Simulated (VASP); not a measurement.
# GePt in VASP: a series of runs, part 2 of 2

VASP 6.6.1.

## Step 4: Single point, PBE

Input file INCAR:

```
SYSTEM = GePt
ALGO = Fast
EDIFF = 1E-6
ENCUT = 520
GGA = PE
ISIF = 2
ISMEAR = 0
LASPH = .True.
LCHARG = .False.
LREAL = .False.
LWAVE = .False.
NBANDS = 58
NELM = 60
PREC = Accurate
SIGMA = 0.1
```

Input file KPOINTS:

```
k-points
0
Gamma
  3 3 1
  0 0 0
```

Input file POSCAR:

```
GePt
1.0
    6.1147910000      0.0000000000      0.0000000000
    0.0114860000      5.7776630000      0.0000000000
    0.0000000000      0.0000000000     13.2748540000
Pt Ge
4 4
Direct
    0.1847692918      0.0196236783      0.0655326981
    0.7201311621      0.4976015389      0.2117477149
    0.2975414940      0.4969485067      0.0674365232
    0.8105963913      0.0128401397      0.2065667163
    0.5983861203      0.1833481807      0.0689365774
    0.0896735157      0.3110041205      0.2160850131
    0.9080801575      0.6885448321      0.0722328095
    0.4057904810      0.8363241331      0.2084154749
```

Potentials or basis: VASP PAW PBE potentials, release 64 (Pt, Ge_d).

On the command line:

```
$ cat potpaw_PBE.64/Pt/POTCAR potpaw_PBE.64/Ge_d/POTCAR > POTCAR
$ mpirun -np 1 vasp_std > vasp.out
```

OUTCAR:

```text
SYSTEM = GePt
   EDIFF = 1E-6
   ENCUT = 520
   GGA = PE
   ISIF = 2
   ISMEAR = 0
   LASPH = .True.
   LREAL = .False.
   NELM = 60
   PREC = Accurate

 ion  position               nearest neighbor table
   1  0.185  0.020  0.066-   8 2.56   7 2.56   6 2.68   5 2.70   3 2.84   4 2.96   3 3.10
   2  0.720  0.498  0.212-   7 2.44   6 2.50   5 2.73   8 2.74   4 2.85   4 3.03   3 3.22
   3  0.298  0.497  0.067-   5 2.58   6 2.58   7 2.62   8 2.79   1 2.84   1 3.10   2 3.22
   4  0.811  0.013  0.207-   6 2.43   5 2.45   7 2.65   8 2.68   2 2.85   1 2.96   2 3.03
   5  0.598  0.183  0.069-   4 2.45   3 2.58   1 2.70   2 2.73
   6  0.090  0.311  0.216-   4 2.43   2 2.50   3 2.58   1 2.68
   7  0.908  0.689  0.072-   2 2.44   1 2.56   3 2.62   4 2.65
   8  0.406  0.836  0.208-   1 2.56   4 2.68   2 2.74   3 2.79

  LATTYP: Found a simple monoclinic cell.
 ALAT       =     5.7776744171
 B/A-ratio  =     2.2976119874
 C/A-ratio  =     1.0583481447
 COS(beta)  =    -0.0019879971

  Lattice vectors:

 A1 = (   0.0114860000,   5.7776630000,   0.0000000000)
 A2 = (   0.0000000000,   0.0000000000, -13.2748540000)
 A3 = (  -6.1147910000,   0.0000000000,   0.0000000000)

Analysis of symmetry for initial positions (statically):
=====================================================================
 Subroutine PRICEL returns:
 Original cell was already a primitive cell.

 Routine SETGRP: Setting up the symmetry group for a
 simple monoclinic supercell.

 Subroutine GETGRP returns: Found  1 space group operations
 (whereof  1 operations were pure point group operations)
 out of a pool of  4 trial point group operations.

The static configuration has the point symmetry C_1 .

Analysis of symmetry for dynamics (positions and initial velocities):
=====================================================================
 Subroutine PRICEL returns:
 Original cell was already a primitive cell.

 Routine SETGRP: Setting up the symmetry group for a
 simple monoclinic supercell.

 Subroutine GETGRP returns: Found  1 space group operations
 (whereof  1 operations were pure point group operations)
 out of a pool of  4 trial point group operations.

[... 121 lines left out ...]
   LEPSILON=     F    determine dielectric tensor
   LRPA    =     F    only Hartree local field effects (RPA)
 non-spin polarized calculation
 RMM-DIIS sequential band-by-band and
 Gauss-broadening in eV      SIGMA  =   0.10
  energy-cutoff  :      520.00
  volume of cell :      468.99
 maximum number of plane-waves:     12647
 NGX is ok and might be reduce to    48
   NGX = 23   NGY = 21   NGZ = 49

 number of electron      96.0000004 magnetization

 Free energy of the ion-electron system (eV)
  ---------------------------------------------------
  ext. energy  EPLUGINS =         0.00000000
  ---------------------------------------------------
  free energy    TOTEN  =       -40.66470603 eV

  energy without entropy =      -40.64444047  energy(sigma->0) =      -40.65457325

 E-fermi :  -1.0724     XC(G=0):  -4.8513

 val. band max:       -1.0933588125   @ k =   0.0000   0.3333   0.0000
 cond. band min:      -0.8794814319   @ k =   0.0000   0.3333   0.0000
 fundamental gap:      0.2138773806
 Fermi energy:        -1.0723852789

 k-point     1 :       0.0000    0.0000    0.0000
  band No.  band energies     occupation
      1     -25.5514      2.00000
      2     -25.5375      2.00000
      3     -25.5123      2.00000
      4     -25.4947      2.00000
      5     -25.4916      2.00000
      6     -25.4851      2.00000
[... 294 lines left out ...]
     57       3.0000      0.00000
     58       3.7509      0.00000

------------------------ aborting loop because EDIFF is reached ----------------------------------------

  FORCE on cell =-STRESS in cart. coord.  units (eV):
  Direction    XX          YY          ZZ          XY          YZ          ZX
  --------------------------------------------------------------------------------------
  -------------------------------------------------------------------------------------
  Total       -6.2567635     -8.5085687     -2.0708791      0.7766014     -1.7164756     -0.7384828
  in kB      -21.3745382    -29.0672212     -7.0745976      2.6530484     -5.8638740     -2.5228264
  external PRESSURE =     -19.1721190 kB  Pullay stress =       0.0000000 kB

 VOLUME and BASIS-vectors are now :
 -----------------------------------------------------------------------------
  energy-cutoff  :      520.00
  volume of cell :      468.99
      direct lattice vectors                 reciprocal lattice vectors
     6.114791000  0.000000000  0.000000000     0.163537887 -0.000325113  0.000000000
     0.011486000  5.777663000  0.000000000     0.000000000  0.173080361  0.000000000
     0.000000000  0.000000000 13.274854000     0.000000000  0.000000000  0.075330395

 POSITION                                       TOTAL-FORCE (eV/Angst)
 -----------------------------------------------------------------------------------
      1.13005      0.11338      0.86994         0.905371     -0.158670      0.828634
      4.40917      2.87497      2.81092        -0.403237      0.243004     -0.646577
      1.82511      2.87120      0.89521        -0.384514      0.387660      1.082484
      4.95677      0.07419      2.74214        -1.025452     -1.075728     -0.328955
      3.66111      1.05932      0.91512        -0.532088      0.625159     -0.515299
      0.55191      1.79688      2.86850         0.786423      0.392105      0.004137
      5.56063      3.97818      0.95888         0.450626      0.116545     -0.372650
      2.49093      4.83200      2.76669         0.202870     -0.530074     -0.051775
 -----------------------------------------------------------------------------------
    total drift:                               -0.000293      0.001726     -0.002100

  FREE ENERGIE OF THE ION-ELECTRON SYSTEM (eV)
  ---------------------------------------------------
  free  energy   TOTEN  =       -40.6647060349 eV

  energy  without entropy=      -40.6444404726  energy(sigma->0) =      -40.65457325
```

It took 3.1 min on 1 thread of Intel Xeon 6975P-C (Granite Rapids), shared host; peak memory 0.55 GiB.

What came out:

- Free energy: -40.6647 eV
- Largest force: 1.522 eV/Å
- Band gap on the k mesh: none (metal or under the smearing width)

Forces on the atoms (eV/Å):
```
Pt   0.905 -0.159  0.829
Pt  -0.403  0.243 -0.647
Pt  -0.385  0.388  1.082
Pt  -1.025 -1.076 -0.329
Ge  -0.532  0.625 -0.515
Ge   0.786  0.392  0.004
Ge   0.451  0.117 -0.373
Ge   0.203 -0.530 -0.052
```

Caveat: the k mesh is coarse (spacing up to 0.36 Å⁻¹), so the values aren't converged. Spin-orbit coupling is left out, which matters for the levels of Pt.
